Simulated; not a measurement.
# Gd2SeO2 (Ce2O2S-type structure): what the numbers say

**The experiment.** The Crystallography Open Database holds a cell as deposited of trigonal Gd2SeO2 (space group P-3m1), temperature not stated (1960): a, c = 3.873, 6.854 Å, 17.81 Å³/atom.

Level of theory: DFT, r²SCAN, scalar-relativistic, collinear spin; plane waves to 500 eV with PAW datasets, 8×8×4 k-mesh, Gaussian smearing of 0.05 eV; PAW files: the program's generated set soft_2.

The start was a prototype's sites filled with these elements; the Crystallography Open Database holds the compound in this structure.

The relaxed structure (symmetry read at 0.01 Å). The structure is trigonal, space group P-3m1 (No. 164). Conventional cell: a = 3.892 Å, b = 3.892 Å, c = 6.877 Å, α = 90.00°, β = 90.00°, γ = 120.00°. Around Gd (site symmetry 3m) lie 4 O at 2.30 to 2.32 Å. Around O (site symmetry 3m) lie 4 Gd at 2.30 to 2.32 Å. Se (site symmetry -3m) is surrounded by 6 Gd at 3.00 Å and 6 O at 3.42 Å. (Neighbours are counted to 15 % beyond the shortest distance.)

Q: Should it be a metal or an insulator?

A: Formal charges Gd³⁺, O²⁻, Se²⁻ leave Gd³⁺ with an open 4f⁷ shell. A part-filled shell gives a gap only if something splits it: here on each such atom exchange fills one spin channel and leaves the other empty, so the half-filled shell acts almost as a closed one, and the gap is 2.22 eV.

Q: What kind of gap is it?

A: It is indirect: 2.22 eV, against 2.34 eV for the smallest direct gap. Within 0.6 eV of the edges the projected states are 79 % Se 4p at the top of the valence band and 60 % Gd 4f at the bottom of the conduction band. Without a U the empty f levels lie too low, so this edge is partly the functional's doing; with a U it could pass to the Gd d band and the gap widen.

Q: What moment should the f shell carry?

A: Hund's first rule gives Gd³⁺ with 7 f electrons 7 unpaired spins, a spin moment of 7 μB; the run has 6.86 μB on Gd (atomic spheres) and 7.09 f electrons on orthogonalised orbitals. The moment is close to the ion's, so in this run the shell is localised and nearly fully polarised.

Q: How ionic is it?

A: Bader charges against formal ones: Gd +2.05 (+3), O −1.39 (−2), Se −1.32 (−2). The cations give up 68 % of the formal charge; Bader charges stay under formal ones because the anions' density reaches into the cations' basins.

Q: How stiff is it, in energy terms?

A: B0·V0 = 113.4 GPa × 18.04 Å³ = 12.77 eV/atom sets the scale: near the minimum ΔE ≈ ½ B0 V0 x², with x = V/V0 − 1, and a pressure of 1.1 GPa squeezes the volume by about 1 %. At the ends of the curve: x = −4.0 % predicts 10.2 meV/atom and the run gives 10.9; x = +7.0 % predicts 31.4 meV/atom and the run gives 27.7. Compression costs more and expansion less than the parabola says, since the crystal stiffens as it shrinks; B0′ measures that.

Q: Which Debye temperature follows from the elastic moduli?

A: K = 113 GPa and G = 63 GPa (Hill). With a density of 7.833 g/cm³ (mean mass 85.1 u, 18.04 Å³/atom), K = 113.4 and G = 62.7 GPa from the unrounded constants, v_l = √((K + 4G/3)/ρ) = 5020 m/s and v_t = √(G/ρ) = 2830 m/s. The mean [(1/v_l³ + 2/v_t³)/3]^(−1/3) is 3150 m/s, and θ_D = (ħ/k_B)(6π²/V)^(1/3) v_m ≈ 360 K, with V the volume an atom.

All results together:

* Volume: 18.04 Å³/atom
* Band gap: 2.22 eV
* Smallest direct gap: 2.34 eV (over both spins)
* Magnetic state: ferromagnetic
* Site spin moments: Gd 6.86 μB
* Spin moment of the cell: 14.00 μB
* Bader charges: Gd 2.05; O -1.39; Se -1.32 e
* f electrons (orthogonalised atomic orbitals): Gd 7.09
* Formation energy from the elements (0 K, uncorrected): -3.33 eV/atom
* Bulk modulus (Birch–Murnaghan): 113 GPa
* Pressure derivative B0′: 4.5
* Shear modulus (Hill): 63 GPa
* Young's modulus: 159 GPa
* Poisson's ratio: 0.27
* Elastically stable: yes

**Comparison.** The computed cell (3.892, 6.877 Å, 18.04 Å³/atom) differs from the database's by +1.3 % in volume, about +0.4 % in length. The static lattice lacks zero-point motion and thermal expansion, roughly 0.6 to 1.5 % in volume at 300 K (room temperature assumed) by Grüneisen's rule, γ·3k_BT/(B0·V0) with γ of 1 to 2.5, so this level's own overestimate is larger than the figure, nearer 1.9 to 2.8 %.

Semilocal functionals without a U place occupied f levels too high and empty ones too low, so gaps that touch them come out too small. These numbers lack spin–orbit coupling. The run wasn't fully tested for a lower electronic state. Site moments are of spin, integrated over atomic spheres.

Cost: 7 of the runs behind this (inputs of 5 atoms) took 59 s to 10 min of wall time each (median 78 s), on 4 threads of Arm Neoverse V1. For example: r2SCAN fixed-volume relaxation (5 runs), 73 to 86 s each; r2SCAN elastic-constant run, 10 min. Launch command: `dft run input.yaml --threads 4 --pin off --max-ram 8192MiB --backend cpu --events-out ev --progress --plain --runs-dir out`. Each time covers all that its run computed. The hosts were shared with other jobs. The program was a development build.
